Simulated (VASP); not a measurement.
# BN: self-consistent run

BN, R3m (no. 160), 2 atoms in the cell. SCAN; PAW potentials N, B (PBE set).

The cell is changed on purpose: last atom moved by 0.04 Å along z, cell strained by +1.0% along z.

What the run is for: forces.

## Input

INCAR:
```
SYSTEM = BN
METAGGA = SCAN
ISMEAR = 0
SIGMA = 0.03
LWAVE = .False.
LCHARG = .False.
ISIF = 2
PREC = Accurate
LASPH = .True.
LREAL = .False.
ALGO = Normal
EDIFF = 1E-7
NELM = 120
GGA_COMPAT = .False.
ENCUT = 840
EFERMI = MIDGAP
LMIXTAU = .True.
KPAR = 2
NBANDS = 24
```

KPOINTS:
```
Automatic mesh
0
Gamma
  20 20 20
  0 0 0
```

POSCAR:
```
BN
1.0
    1.2511217832      0.7223354983      3.4066637473
   -1.2511217832      0.7223354983      3.4066637473
    0.0000000000     -1.4446709966      3.4066637473
N B
1 1
Direct
    0.6672382000      0.6672382000      0.6672382000
    0.0042818400      0.0042818400      0.0042818400
```

Commands:
```
cat potpaw_PBE.64/N/POTCAR potpaw_PBE.64/B/POTCAR > POTCAR
mpirun -np 2 vasp_std > vasp.out
```

## Result

- Pressure (GPa): -1.23
- Gap on the mesh (eV): 4.652
- Fermi level (eV): 4.139

Levels at the zone centre (eV from the valence top there):

| 1 | 2 | 3 |
|---|---|---|
| 0.000 | 0.000 | 6.673 |

The largest force is 0.538 eV/A.

VASP 6.6.1 took 1640 s on 2 cores (Intel Xeon Platinum 8488C (Sapphire Rapids)), a shared host.
